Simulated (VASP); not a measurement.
# Settings for Cr: self-consistent run

Cr, Im-3m (no. 229), 1 atom in the cell. PBE; PAW potentials Cr_pv (PBE set). VASP 6.6.1.

Wanted: energy within 1 meV/atom; forces within 0.005 eV/Å; pressure within 0.1 GPa.

POSCAR:
```
Cr
1.0
   -1.4844496776      1.4844496776      1.4844496776
    1.4844496776     -1.4844496776      1.4844496776
    1.4844496776      1.4844496776     -1.4844496776
Cr
1
Direct
    0.0000000000      0.0000000000      0.0000000000
```

## FFT grids and symmetry tolerance typed by hand

| FFT grids and symmetry tolerance typed by hand | Energy less reference (meV/atom) | Forces, largest deviation (eV/Å) | Pressure (GPa) | SCF iterations | Time (s) |
|---|---|---|---|---|---|
| default | 0.0 | 0.0000 | -25.38 | 15 | 8.3 |
| NGX, NGY, NGZ = 24, 24, 24 | 0.0 | 0.0000 | -25.38 | 15 | 10 |
| NGX, NGY, NGZ = 16, 16, 16 | 0.0 | 0.0000 | -25.38 | 15 | 5.2 |
| NGX, NGY, NGZ = 12, 12, 12 | 0.1 | 0.0000 | -25.35 | 15 | 4.0 |
| NGX, NGY, NGZ = 10, 10, 10 | 3.0 | 0.0000 | -25.20 | 15 | 3.7 |
| NGXF, NGYF, NGZF = 28, 28, 28 | 0.0 | 0.0000 | -25.37 | 15 | 8.2 |
| NGXF, NGYF, NGZF = 54, 54, 54 | 0.0 | 0.0000 | -25.38 | 15 | 9.8 |
| SYMPREC = 0.001 | 0.0 | 0.0000 | -25.38 | 15 | 8.2 |
| SYMPREC = 1e-08 | 0.0 | 0.0000 | -25.38 | 15 | 8.3 |
| EWALD_CUTOFF = 2.0 | -3479.1 | 0.0000 | -180.34 | 15 | 8.2 |
| EWALD_CUTOFF = 8.0 | 0.0 | 0.0000 | -25.38 | 15 | 8.2 |

Chosen: default; NGX, NGY, NGZ = 12, 12, 12 would be accurate enough too and is faster here.

## The input

INCAR:
```
PREC = Accurate ; ENCUT = 450
EDIFF = 1E-7 ; ISMEAR = 1
SIGMA = 0.1 ; LREAL = False
LASPH = True ; ALGO = Normal
NELM = 100 ; ISIF = 2
LWAVE = False ; LCHARG = False
ISPIN = 2 ; MAGMOM = 3
LORBIT = 11 ; LMAXMIX = 4
```

KPOINTS:
```
k-points
0
Gamma
  10 10 10
```

Commands:
```
cat potpaw_PBE.64/Cr_pv/POTCAR > POTCAR
mpirun -np 1 vasp_std > vasp.out
```

The chosen input took VASP 6.6.1 8.3 s on 1 core (Intel Xeon Platinum 8488C (Sapphire Rapids)), a shared host.

## An input that fails: an FFT grid typed too coarse

It runs to its end, but against the unchanged starting input it is off by 162.7 meV/atom in the energy, 0.0000 eV/Å in the forces, 4.59 GPa in the pressure.

Changes against the starting input:
```
+ NGX = 8
+ NGY = 8
+ NGZ = 8
```
